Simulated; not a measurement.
Two states of La2VSe4O2

```
La Se V O
1.0
     0.11287    3.90904   -0.00575
     5.83821   -1.78442    0.02222
     0.00055    0.01330   -8.44834
La Se V O
2 4 1 2
Direct
  0.23344 0.46459 0.80040
  0.74984 0.52681 0.18805
  0.94784 0.91541 0.80336
  0.04438 0.09386 0.20943
  0.63186 0.27780 0.53528
  0.35836 0.71130 0.45914
  0.05215 0.98469 0.50252
  0.65194 0.31317 0.94012
  0.32603 0.65615 0.05508
```

Single point with PBE. Cutoff 420 eV, PAW datasets, 5×3×2 (shifted by 0.5, 0.5, 0 steps) k mesh, gaussian filling (width 0.1575 eV).

State A: V7 up (collinear spin). State B: no moments (no spin polarisation).

Which state is lower, and how do they differ?

State A is lower by 2.0 meV an atom at zero smearing. So small a gap isn't resolved on this mesh where a state is a metal.

```csv
state,free energy (meV/atom),largest moment in a small sphere (μB),net moment (μB/cell),gap on mesh (eV),pressure (GPa),largest force (eV/Å)
A,0.0,0.69,0.13,metal,-3.3,2.49
B,2.2,0.00,0.00,metal,-3.5,2.55
```

Origin: a cell with a point defect, so it need not be a known compound. Caveats: semilocal functionals often miss the gap of such magnets; the k mesh is coarse if the cell is a metal; atoms or cell far from equilibrium; wide smearing; no spin polarisation, so a magnetic state may lie lower; correlation that this level lacks may open a gap in such a compound.

Cost: of two timed runs behind this (inputs of 9 atoms), the shorter took 1.8 min of wall time and the longer 2.8 min, on 2 threads of Intel Xeon Platinum 8259CL (Skylake/Cascade Lake). Launch command: `dft run input.yaml --threads 2 --pin off --max-ram 5120MiB --backend cpu --events-out ev --progress --plain --runs-dir out`. The hosts were shared with other jobs. The program was a development build.
